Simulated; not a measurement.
An input (plane waves, PAW) for LaH₃ in the BiF3-type structure that has something wrong with it:

```yaml
crystal:
  lattice:
    - [0.0, 2.7857215791, 2.7857215791]
    - [2.7857215791, 0.0, 2.7857215791]
    - [2.7857215791, 2.7857215791, 0.0]
  atoms:
    - { symbol: La, position: [0.0, 0.0, 0.0] }
    - { symbol: H, position: [0.5, 0.5, 0.5] }
    - { symbol: H, position: [0.25, 0.25, 0.25] }
    - { symbol: H, position: [0.75, 0.75, 0.75] }
basis:
  ecutwfc: 420
  ecutrho_ratio: 4
kpoints:
  mp_grid: { grid: [10, 10, 10] }
hamiltonian:
  xc: pbe
  hubbard: { sites: [{ species: H, l: g, u_eff: 4.0 }] }
scf:
  occupations: { method: gaussian, width: 0.05 }
  max_iter: 100
output:
  forces: true
  stress: true
```

Launched as:
```sh
dft run input.yaml --threads 2 --pin off --max-ram 2662MiB --backend cpu --events-out ev --progress --plain --runs-dir out
```

What is wrong with it?

A U on a shell that isn't there. Against the sound input: hamiltonian.hubbard: {"sites": [{"species": "H", "l": "g", "u_eff": 4.0}]} (the cap on iterations is only a precaution).

What the program printed:

```
Error: YAML parse error: error: line 18 column 12: hamiltonian.hubbard: unknown variant `g`, expected one of `s`, `p`, `d`, `f`
  --> <input>:18:12
   |
```

The input was refused before any iteration. Run time: 0.02 s on 2 threads of Arm Neoverse V2, on a shared host, peak memory 0.022 GiB. The run before the change (PBE, 420 eV, 10×10×10 mesh) gave:

| run | P (GPa) | gap on the mesh (eV) | cell moment (μB) | largest force component (eV/Å) |
| --- | --- | --- | --- | --- |
| sound | -0.1 | metal | – | 0.000 |

The cell came from substitution into a structure type; no database entry of this phase was matched, which doesn't show that none exists.
